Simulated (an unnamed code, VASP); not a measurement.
# Two plane-wave programs on BN

Contents of INCAR:

```
SYSTEM = BN
  PREC = Accurate
  ENCUT = 600
  EDIFF = 1E-6
  ISMEAR = -1
  SIGMA = 0.1
  LREAL = .FALSE.
  LASPH = .TRUE.
  NELM = 60
  ALGO = Normal
  ISIF = 3
  LWAVE = .FALSE.
  LCHARG = .FALSE.
  GGA = PS
  IBRION = 2
  NSW = 60
  EDIFFG = -0.005
```

Contents of KPOINTS:

```
regular mesh
0
G
  15 15 15
  0 0 0
```

The input POSCAR:

```
BN
1.0
    0.0000000000      2.1544346900      2.1544346900
    2.1544346900      0.0000000000      2.1544346900
    2.1544346900      2.1544346900      0.0000000000
B N
1 1
Direct
    0.0000000000      0.0000000000      0.0000000000
    0.5000000000      0.5000000000      0.5000000000
```

Input for the unnamed code:

```yaml
crystal:
  lattice:
    - [0.0, 2.15443469, 2.15443469]
    - [2.15443469, 0.0, 2.15443469]
    - [2.15443469, 2.15443469, 0.0]
  atoms:
    - { symbol: B, position: [0.0, 0.0, 0.0] }
    - { symbol: "N", position: [0.5, 0.5, 0.5] }
kpoints:
  mp_grid: { grid: [15, 15, 15] }
scf:
  occupations: { method: fermi_dirac, width: 0.1 }
hamiltonian:
  xc: pbesol
  pseudopotentials: { kind: paw }
output:
  forces: true
  stress: true
relax:
  f_tol: 0.005
  max_steps: 40
  cell: {}
```

Alike in both runs: task relaxation of cell and atoms; functional PBEsol; k mesh 15 × 15 × 15; occupations fermi-dirac, width 0.1 eV; no spin polarisation.

```csv
,VASP,unnamed code
version,VASP 6.6.1,unnamed code
potentials or method,"VASP PAW PBE potentials, release 64 (B, N)","PAW with the unnamed code's default frozen-core files, scalar-relativistic"
plane-wave cutoff (eV),600,420
valence electrons in the cell,8,8
```

```csv
,VASP,unnamed code,unnamed code less VASP
relaxed volume (Å³/atom),5.29,5.28,-0.009
relaxed cell length with the largest relative difference (Å),2.464,2.463,-0.0014
energy change over the relaxation (meV/atom),-1708,-1705,+2.8
```

Caveats: the volume moved by over 15 % (VASP); the PAW data sets were made with another functional, which shifts forces and pressure a little (VASP). A k mesh can miss the band edges.

Run times:

|  | unnamed code | VASP |
| --- | --- | --- |
| wall time | 9.7 s | not given |
| run on | 1 thread | 1 core |
| processor | Arm Neoverse V2 | AMD EPYC 9R45 (Zen 5) |
| launch command | `dft run input.yaml --threads 1 --pin off --max-ram 2048MiB --backend cpu --events-out ev --progress --plain --runs-dir out` | `mpirun -np 1 vasp_std > vasp.out` |

Each time is that of a single run on a host shared with other jobs, which can slow it. The unnamed code's time covers its whole relaxation, of 9 steps. The unnamed code was a development build.
